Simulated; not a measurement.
Computed with an electronic-structure code, not measured. Plane-wave DFT: an element X is put into a periodic supercell of the crystal below and the atoms relax. X is one of the candidates, and is told by the neutral defect's formation energy over the elements (uncorrected), its moments where the run had spin, and its relaxed neighbours, eight at most.

```
cell
1.0
     4.8406    0.0000    0.0000
     0.0000    4.8406    0.0000
     0.0000    0.0000    4.8406
Yb Pb O
3 1 1
Direct
  0.0000 0.5000 0.5000
  0.5000 0.0000 0.5000
  0.5000 0.5000 0.0000
  0.0000 0.0000 0.0000
  0.5000 0.5000 0.5000
```

host atoms in supercell: 20
functional: PBE
wave cutoff: 420 eV
k mesh: 3, 3, 3
k shift: 0, 0, 0 mesh steps
gaussian smearing: 0.05 eV
start displacement: 0.05 angstrom
electrons started on: no chosen atoms
candidate elements: Sr, Ba, La, Eu, Gd, Lu
found formation energy: 0.072 eV
found moment change of cell: 7.06 muB
found absolute moment of cell: 7.55 muB
found largest move from host sites: 0.018 angstrom
found added atom moment: 6.83 muB

```json
{"supercell vector": "A", "supercell times a (host cell vectors)": "-1", "supercell times b (host cell vectors)": "1", "supercell times c (host cell vectors)": "1"}
{"supercell vector": "B", "supercell times a (host cell vectors)": "1", "supercell times b (host cell vectors)": "-1", "supercell times c (host cell vectors)": "1"}
{"supercell vector": "C", "supercell times a (host cell vectors)": "1", "supercell times b (host cell vectors)": "1", "supercell times c (host cell vectors)": "-1"}
```

```csv
change element,change kind,change place a (host cell vectors),change place b (host cell vectors),change place c (host cell vectors)
X,on Yb,0,0.5,0.5
```

| found neighbour element | found neighbour distance (angstrom) |
| --- | --- |
| O | 2.436 |
| O | 2.438 |

Q: Which element is X?

A: Gd.

Caveats: 4f shell without a U, which puts 4f levels too near the Fermi level; one random start near the defect, so other minima are possible; the supercell is small.

Wall-clock times: PBE cell relaxation (5 atoms), 5.9 s; PBE single point (20 atoms), 6.9 s; PBE relaxation (20 atoms), 14 min. They ran on 8 threads of Arm Neoverse V2. Launch command: `dft run input.yaml --threads 8 --pin off --max-ram 14336MiB --backend cpu --events-out ev --progress --plain --runs-dir out`. Each time covers all that its run computed. The machines were shared with other jobs. The program was a development build.
